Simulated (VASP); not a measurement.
# HW16 in VASP: settings compared

One slab, HW16, is run at these levels: PBE+D3(BJ), optB86b-vdW, rev-vdW-DF2; tasks: single point.

All numbers are computed with VASP 6.6.1; they aren't measurements. Logs are shortened: lines on timing, memory, paths and dates and some standing lists are left out, and cuts for length are marked.

### Step 1. The structure

The cell holds a slab with vacuum, 17 atoms: a = 6.320 Å, b = 5.473 Å, c = 23.203 Å, α = 90.00°, β = 90.00°, γ = 54.74°.

The cell was built by a generator and needn't be a form met in nature.

### Step 2. Single point, PBE+D3(BJ)

INCAR reads:

```
PREC = Accurate
ENCUT = 400
EDIFF = 1E-6
ISMEAR = 1
SIGMA = 0.1
LREAL = Auto
LASPH = True
NELM = 80
ALGO = Fast
ISIF = 2
LWAVE = False
LCHARG = False
GGA = PE
IVDW = 12
NBANDS = 126
ISYM = 0
```

KPOINTS reads:

```
Automatic mesh
0
Gamma
  5 6 1
```

POSCAR reads:

```
HW16
1.0
    6.3200000000      0.0000000000      0.0000000000
    3.1600000000      4.4689148571      0.0000000000
    0.0000000000      0.0000000000     23.2033722856
W H
16 1
Direct
    0.7500000000      0.5000000000      0.1077000000
    0.2500000000      0.5000000000      0.1077000000
    0.7500000000      0.0000000000      0.1077000000
    0.2500000000      0.0000000000      0.1077000000
    0.0000000000      0.0000000000      0.2040000000
    0.5000000000      0.0000000000      0.2040000000
    0.0000000000      0.5000000000      0.2040000000
    0.5000000000      0.5000000000      0.2040000000
    0.7506000000      0.4995000000      0.3008000000
    0.2504000000      0.4995000000      0.3008000000
    0.7506000000      0.9985000000      0.3005000000
    0.2499000000      0.9998000000      0.3008000000
    0.9995000000      0.9948000000      0.3953000000
    0.5050000000      0.9954000000      0.3953000000
    0.9990000000      0.5020000000      0.3948000000
    0.5016000000      0.4972000000      0.3940000000
    0.1785000000      0.1435000000      0.4409000000
```

Potentials or basis: VASP PAW PBE potentials, release 64 (W_sv, H).

The run is started by

```console
$ cat potpaw_PBE.64/W_sv/POTCAR potpaw_PBE.64/H/POTCAR > POTCAR
$ mpirun -np 4 vasp_std > vasp.out
```

OUTCAR:

```text
PREC = Accurate
   ENCUT = 400
   EDIFF = 1E-6
   ISMEAR = 1
   LREAL = Auto
   LASPH = True
   NELM = 80
   ISIF = 2
   GGA = PE
   IVDW = 12
   ISYM = 0
 IVDW          = 12

 ion  position               nearest neighbor table
   1  0.750  0.500  0.108-   3 2.74   3 2.74   4 2.74   4 2.74   8 2.74   7 2.74   2 3.16   2 3.16
                             6 3.16   5 3.16
   2  0.250  0.500  0.108-   4 2.74   3 2.74   4 2.74   3 2.74   8 2.74   7 2.74   1 3.16   1 3.16
                             5 3.16   6 3.16
   3  0.750  0.000  0.108-   1 2.74   1 2.74   2 2.74   2 2.74   6 2.74   5 2.74   4 3.16   4 3.16
                             8 3.16   7 3.16
   4  0.250  0.000  0.108-   2 2.74   1 2.74   2 2.74   1 2.74   6 2.74   5 2.74   3 3.16   3 3.16
                             7 3.16   8 3.16
   5  0.000  0.000  0.204-   7 2.74   7 2.74   8 2.74   8 2.74   3 2.74   4 2.74  11 2.74  12 2.75
                             6 3.16   6 3.16   1 3.16   2 3.16   9 3.17  10 3.17
   6  0.500  0.000  0.204-   8 2.74   7 2.74   8 2.74   7 2.74   3 2.74   4 2.74  11 2.74  12 2.75
                             5 3.16   5 3.16   2 3.16   1 3.16  10 3.17   9 3.17
   7  0.000  0.500  0.204-   5 2.74   5 2.74   6 2.74   6 2.74   1 2.74   2 2.74   9 2.74  10 2.75
                            11 3.16   8 3.16   8 3.16   3 3.16   4 3.16  12 3.17
   8  0.500  0.500  0.204-   6 2.74   5 2.74   6 2.74   5 2.74   1 2.74   2 2.74  10 2.75   9 2.75
                             7 3.16   7 3.16   4 3.16   3 3.16  12 3.17  11 3.17
   9  0.751  0.499  0.301-  16 2.68  15 2.69  11 2.73  12 2.73  12 2.74  11 2.74   7 2.74   8 2.75
                            14 3.12  13 3.15  10 3.16  10 3.16   5 3.17   6 3.17
  10  0.250  0.499  0.301-  16 2.68  15 2.69  11 2.73  12 2.74  12 2.74  11 2.74   8 2.75   7 2.75
                            13 3.12  14 3.14   9 3.16   9 3.16   6 3.17   5 3.17
  11  0.751  0.998  0.300-  13 2.70  14 2.70   9 2.73  10 2.73  10 2.74   6 2.74   5 2.74   9 2.74
                            16 3.11  15 3.12   7 3.16  12 3.16  12 3.16   8 3.17
  12  0.250  1.000  0.301-  14 2.71  13 2.71   9 2.73  10 2.74  10 2.74   9 2.74   5 2.75   6 2.75
                            16 3.12  15 3.13  11 3.16  11 3.16   8 3.17   7 3.17
  13  0.999  0.995  0.395-  17 2.03  11 2.70  15 2.70  12 2.71  16 2.73  16 2.74  15 2.77  10 3.12
                            14 3.12   9 3.15  14 3.20
  14  0.505  0.995  0.395-  17 2.03  11 2.70  15 2.70  12 2.71  16 2.73  16 2.74  15 2.77   9 3.12
                            13 3.12  10 3.14  13 3.20
  15  0.999  0.502  0.395-  17 1.93   9 2.69  10 2.69  13 2.70  14 2.70  14 2.77  13 2.77  11 3.12
                            12 3.13  16 3.16  16 3.16
  16  0.502  0.497  0.394-  10 2.68   9 2.68  13 2.73  14 2.73  14 2.74  13 2.74  11 3.11  12 3.12
                            15 3.16  15 3.16
  17  0.178  0.144  0.441-  15 1.93  14 2.03  13 2.03

IMPORTANT INFORMATION: All symmetrisations will be switched off!
NOSYMM: (Re-)initialisation of all symmetry stuff for point group C_1.

----------------------------------------------------------------------------------------

[... 155 lines left out ...]
     AMIX_MAG =   1.60;   BMIX_MAG =  1.00
  volume/ion in A,a.u.               =      38.55       260.15
  Fermi-wavevector in a.u.,A,eV,Ry     =   1.146337  2.166263 17.879255  1.314088
  Thomas-Fermi vector in A             =   2.283022
   LORBIT       =      0    0 simple, 1 ext, 2 COOP (PROOUT), +10 PAW based schemes
   GGA     = PE    functional components
   LHFCALC =     F    Hartree Fock is set to
   AEXX    =    0.0000 exact exchange contribution
   IVDW    =    12    specifies the selected vdW correction
   LEPSILON=     F    determine dielectric tensor
   LRPA    =     F    only Hartree local field effects (RPA)
 non-spin polarized calculation
 RMM-DIIS sequential band-by-band and
 Methfessel and Paxton  Order N= 1 SIGMA  =   0.10
  energy-cutoff  :      400.00
  volume of cell :      655.35
 maximum number of plane-waves:     11945
 NGX is ok and might be reduce to    42
   NGX = 21   NGY = 17   NGZ = 75

 number of electron     224.9999993 magnetization

 Free energy of the ion-electron system (eV)
  ---------------------------------------------------
  ext. energy  EPLUGINS =         0.00000000
  ---------------------------------------------------
  free energy    TOTEN  =      -199.83088053 eV

  energy without entropy =     -199.82822588  energy(sigma->0) =     -199.82999565

 E-fermi :   1.5500     XC(G=0):  -6.2206

 val. band max:        1.5371932829   @ k =  -0.4000   0.3333   0.0000
 cond. band min:       1.5536756186   @ k =   0.4000   0.0000   0.0000
 fundamental gap:      0.0164823356
 Fermi energy:         1.5500144172

 k-point     1 :       0.0000    0.0000    0.0000
  band No.  band energies     occupation
      1     -72.6240      2.00000
      2     -72.5655      2.00000
      3     -72.5230      2.00000
      4     -72.5177      2.00000
      5     -72.5055      2.00000
      6     -72.4988      2.00000
[... 2021 lines left out ...]
    123       2.7918     -0.00000
    124       2.8407     -0.00000
 [bands above 124 left out]

------------------------ aborting loop because EDIFF is reached ----------------------------------------

 Edisp (eV)   -8.09516

 E8    (eV) :    -4.2749

  FORCE on cell =-STRESS in cart. coord.  units (eV):
  Direction    XX          YY          ZZ          XY          YZ          ZX
  --------------------------------------------------------------------------------------
  -------------------------------------------------------------------------------------
  Total     -19.53070   -12.15858    -3.99262    -0.08201    -0.01523    -0.01198
  in kB     -47.74832   -29.72510    -9.76110    -0.20050    -0.03724    -0.02929
  external pressure =      -29.08 kB  Pullay stress =        0.00 kB

 VOLUME and BASIS-vectors are now :
 -----------------------------------------------------------------------------
  energy-cutoff  :      400.00
  volume of cell :      655.35
      direct lattice vectors                 reciprocal lattice vectors
     6.320000000  0.000000000  0.000000000     0.158227848 -0.111883984  0.000000000
     3.160000000  4.468914857  0.000000000     0.000000000  0.223767969  0.000000000
     0.000000000  0.000000000 23.203372286     0.000000000  0.000000000  0.043097184

 POSITION                                       TOTAL-FORCE (eV/Angst)
 -----------------------------------------------------------------------------------
      6.32000      2.23446      2.49900         0.003075     -0.013197      0.398869
      3.16000      2.23446      2.49900         0.017504      0.001234      0.384640
      4.74000      0.00000      2.49900        -0.008745     -0.006253      0.575190
      1.58000      0.00000      2.49900        -0.004777      0.016636      0.517839
      0.00000      0.00000      4.73349         0.010391      0.001506     -0.523064
      3.16000      0.00000      4.73349        -0.015282     -0.016809     -0.529525
[... 9 lines left out ...]
      4.74126      2.22194      9.14213        -0.003103      0.003257      0.042361
      1.58158      0.64129     10.23037         0.001268     -0.003755      0.017183
 -----------------------------------------------------------------------------------
    total drift:                               -0.004574      0.008660     -0.010717

  FREE ENERGIE OF THE ION-ELECTRON SYSTEM (eV)
  ---------------------------------------------------
  free  energy   TOTEN  =      -207.9260401966 eV

  energy  without entropy=     -207.9233855480  energy(sigma->0) =     -207.92515531
```

Wall time 11 min (4 MPI ranks of Intel Xeon Platinum 8559C (Emerald Rapids), shared host); peak memory 0.33 GiB.

Results:

```
Free energy                : -207.9260 eV
Largest force              : 0.575 eV/Å
Band gap on the k mesh     : none (metal or under the smearing width)
Dispersion energy per atom : -0.476 eV
```

Forces on the atoms (eV/Å):
```
W    0.003 -0.013  0.399
W    0.018  0.001  0.385
W   -0.009 -0.006  0.575
W   -0.005  0.017  0.518
W    0.010  0.002 -0.523
W   -0.015 -0.017 -0.530
W    0.001  0.013 -0.477
W   -0.002  0.000 -0.456
W    0.000  0.004 -0.003
W   -0.005  0.001  0.000
W   -0.002 -0.002 -0.003
W    0.010  0.001 -0.026
W   -0.001  0.001  0.030
W   -0.004 -0.006  0.038
W    0.004  0.004  0.012
W   -0.003  0.003  0.042
H    0.001 -0.004  0.017
```

Levels at points of the mesh, in eV from the Fermi level:
```csv
k point,band 109,band 110,band 111,band 112,band 113,band 114,band 115,band 116
"(0.00, 0.00, 0.00)",0.60,0.63,0.69,0.74,0.74,0.82,1.09,1.10
"(0.00, 0.50, 0.00)",-0.83,-0.81,-0.78,-0.71,-0.60,-0.58,-0.38,-0.34
```

### Step 3. Single point, optB86b-vdW

INCAR: that of step 2 with these lines changed.

```diff
@@ -12,4 +12,7 @@
 LCHARG = False
-GGA = PE
-IVDW = 12
+GGA = MK
+LUSE_VDW = True
+AGGAC = 0.0
+PARAM1 = 0.1234
+PARAM2 = 1.0
 NBANDS = 126
```

KPOINTS is that of step 2.

POSCAR is that of step 2.

Potentials or basis: VASP PAW PBE potentials, release 64 (W_sv, H).

The run is started by

```console
$ cat potpaw_PBE.64/W_sv/POTCAR potpaw_PBE.64/H/POTCAR > POTCAR
$ mpirun -np 4 vasp_std > vasp.out
```

OUTCAR:

```text
PREC = Accurate
   ENCUT = 400
   EDIFF = 1E-6
   ISMEAR = 1
   LREAL = Auto
   LASPH = True
   NELM = 80
   ISIF = 2
   GGA = MK
   ISYM = 0

 ion  position               nearest neighbor table
   1  0.750  0.500  0.108-   3 2.74   3 2.74   4 2.74   4 2.74   8 2.74   7 2.74   2 3.16   2 3.16
                             6 3.16   5 3.16
   2  0.250  0.500  0.108-   4 2.74   3 2.74   4 2.74   3 2.74   8 2.74   7 2.74   1 3.16   1 3.16
                             5 3.16   6 3.16
   3  0.750  0.000  0.108-   1 2.74   1 2.74   2 2.74   2 2.74   6 2.74   5 2.74   4 3.16   4 3.16
                             8 3.16   7 3.16
   4  0.250  0.000  0.108-   2 2.74   1 2.74   2 2.74   1 2.74   6 2.74   5 2.74   3 3.16   3 3.16
                             7 3.16   8 3.16
   5  0.000  0.000  0.204-   7 2.74   7 2.74   8 2.74   8 2.74   3 2.74   4 2.74  11 2.74  12 2.75
                             6 3.16   6 3.16   1 3.16   2 3.16   9 3.17  10 3.17
   6  0.500  0.000  0.204-   8 2.74   7 2.74   8 2.74   7 2.74   3 2.74   4 2.74  11 2.74  12 2.75
                             5 3.16   5 3.16   2 3.16   1 3.16  10 3.17   9 3.17
   7  0.000  0.500  0.204-   5 2.74   5 2.74   6 2.74   6 2.74   1 2.74   2 2.74   9 2.74  10 2.75
                            11 3.16   8 3.16   8 3.16   3 3.16   4 3.16  12 3.17
[... 2249 lines left out ...]
    123       2.6306     -0.00000
    124       2.6806     -0.00000
 [bands above 124 left out]

------------------------ aborting loop because EDIFF is reached ----------------------------------------

  FORCE on cell =-STRESS in cart. coord.  units (eV):
  Direction    XX          YY          ZZ          XY          YZ          ZX
  --------------------------------------------------------------------------------------
  -------------------------------------------------------------------------------------
  Total      -17.8461378    -10.7912019     -3.6373968     -0.0359284     -0.0397206     -0.0053200
  in kB      -43.6299341    -26.3821468     -8.8926459     -0.0878371     -0.0971083     -0.0130062
  external PRESSURE =     -26.3015756 kB  Pullay stress =       0.0000000 kB

 VOLUME and BASIS-vectors are now :
 -----------------------------------------------------------------------------
  energy-cutoff  :      400.00
  volume of cell :      655.35
      direct lattice vectors                 reciprocal lattice vectors
     6.320000000  0.000000000  0.000000000     0.158227848 -0.111883984  0.000000000
     3.160000000  4.468914857  0.000000000     0.000000000  0.223767969  0.000000000
     0.000000000  0.000000000 23.203372286     0.000000000  0.000000000  0.043097184

 POSITION                                       TOTAL-FORCE (eV/Angst)
 -----------------------------------------------------------------------------------
      6.32000      2.23446      2.49900         0.004037     -0.012123      0.416833
      3.16000      2.23446      2.49900         0.018081      0.000784      0.396609
      4.74000      0.00000      2.49900        -0.009909     -0.009585      0.582267
      1.58000      0.00000      2.49900        -0.007418      0.021548      0.522619
      0.00000      0.00000      4.73349         0.009300      0.003501     -0.580567
      3.16000      0.00000      4.73349        -0.011610     -0.018434     -0.591188
[... 9 lines left out ...]
      4.74126      2.22194      9.14213         0.001072     -0.001307      0.018647
      1.58158      0.64129     10.23037         0.000565     -0.005715      0.065314
 -----------------------------------------------------------------------------------
    total drift:                               -0.004579      0.008680     -0.013988

  FREE ENERGIE OF THE ION-ELECTRON SYSTEM (eV)
  ---------------------------------------------------
  free  energy   TOTEN  =      -152.9805610363 eV

  energy  without entropy=     -152.9785174063  energy(sigma->0) =     -152.97987983

Total vdW correction in eV:     28.9239949
```

OSZICAR:

```text
N       E                     dE             d eps       ncg     rms          rms(c)
DAV:   1     0.273391452185E+04    0.27339E+04   -0.12785E+05  5184   0.145E+03
DAV:   2    -0.276380522275E+02   -0.27616E+04   -0.27141E+04  4552   0.503E+02
DAV:   3    -0.157811109147E+03   -0.13017E+03   -0.12564E+03  5080   0.108E+02
[... 19 lines left out ...]
RMM:  23    -0.152980508290E+03   -0.40031E-04   -0.45700E-05  3346   0.361E-03    0.930E-04
RMM:  24    -0.152980541352E+03   -0.33062E-04   -0.26593E-05  2959   0.271E-03    0.614E-04
RMM:  25    -0.152980555159E+03   -0.13808E-04   -0.15112E-05  1986   0.171E-03    0.415E-04
RMM:  26    -0.152980560600E+03   -0.54406E-05   -0.97736E-06  1827   0.137E-03    0.309E-04
RMM:  27    -0.152980561036E+03   -0.43643E-06   -0.62350E-06  1698   0.119E-03
   1 F= -.15298056E+03 E0= -.15297988E+03  d E =-.204363E-02
```

Run time: 14 min. Hardware: 4 MPI ranks of Intel Xeon Platinum 8559C (Emerald Rapids), shared host; peak memory 0.65 GiB.

Results:

| Property | Result |
| --- | --- |
| Free energy | -152.9806 eV |
| Largest force | 0.592 eV/Å |
| Band gap on the k mesh | none (metal or under the smearing width) |

Forces in eV/Å, atoms in the order of the input:
```
W    0.004 -0.012  0.417
W    0.018  0.001  0.397
W   -0.010 -0.010  0.582
W   -0.007  0.022  0.523
W    0.009  0.004 -0.581
W   -0.012 -0.018 -0.591
W    0.000  0.013 -0.537
W   -0.003 -0.001 -0.514
W    0.003  0.009  0.060
W   -0.008  0.003  0.064
W   -0.002 -0.006  0.052
W    0.009  0.003  0.037
W   -0.021 -0.018  0.010
W    0.010 -0.023  0.021
W    0.008  0.040 -0.022
W    0.001 -0.001  0.019
H    0.001 -0.006  0.065
```

Caveat: the PAW data sets were made with another functional, which shifts forces and pressure a little. The run has no spin-orbit coupling, so splittings on W are missing.

### Step 4. Single point, rev-vdW-DF2

INCAR: that of step 3 with these lines changed.

```diff
@@ -16,3 +16,4 @@
 PARAM1 = 0.1234
-PARAM2 = 1.0
+PARAM2 = 0.711357
+ZAB_VDW = -1.8867
 NBANDS = 126
```

KPOINTS is that of step 3.

POSCAR is that of step 3.

The run is started by

```console
$ cat potpaw_PBE.64/W_sv/POTCAR potpaw_PBE.64/H/POTCAR > POTCAR
$ mpirun -np 4 vasp_std > vasp.out
```

Run time: 14 min. Hardware: 4 MPI ranks of Intel Xeon Platinum 8559C (Emerald Rapids), shared host; peak memory 0.66 GiB.

It converged, with:

| Quantity | Value |
| --- | --- |
| Free energy | -156.7794 eV |
| Largest force | 0.588 eV/Å |
| Band gap on the k mesh | none (metal or under the smearing width) |

Forces in eV/Å, atoms in the order of the input:
```
W    0.004 -0.012  0.404
W    0.018  0.001  0.384
W   -0.010 -0.010  0.566
W   -0.008  0.022  0.507
W    0.009  0.004 -0.576
W   -0.011 -0.019 -0.588
W    0.000  0.013 -0.534
W   -0.002 -0.001 -0.510
W    0.003  0.010  0.057
W   -0.009  0.004  0.061
W   -0.002 -0.007  0.048
W    0.009  0.003  0.034
W   -0.019 -0.018  0.027
W    0.006 -0.023  0.038
W    0.009  0.039 -0.007
W    0.002 -0.001  0.029
H    0.001 -0.005  0.060
```

Levels at points of the mesh, in eV from the Fermi level:
| k point | band 110 | band 111 | band 112 | band 113 | band 114 | band 115 |
| --- | --- | --- | --- | --- | --- | --- |
| (0.00, 0.00, 0.00) | 0.64 | 0.73 | 0.77 | 0.78 | 0.81 | 1.08 |
| (0.00, 0.50, 0.00) | -0.82 | -0.79 | -0.72 | -0.61 | -0.60 | -0.40 |

Caveat: the PAW data sets were made with another functional, which shifts forces and pressure a little.

### Step 5. Overview

```csv
level,gap on the mesh (eV),largest force (eV/Å)
PBE+D3(BJ),none,0.58
optB86b-vdW,none,0.59
rev-vdW-DF2,none,0.59
```

Alike in all rows: task single point; potentials or basis VASP PAW PBE potentials, release 64 (W_sv, H); no spin polarisation; cell as given; k mesh 5 × 6 × 1; cutoff (eV) 400; smearing methfessel-paxton 0.1 eV.

Every run on the cell as given and a fine mesh finds a metal.

Caveats: the PAW data sets were made with another functional, which shifts forces and pressure a little (some runs).

Absolute energies hang on the potentials; compare differences alone.
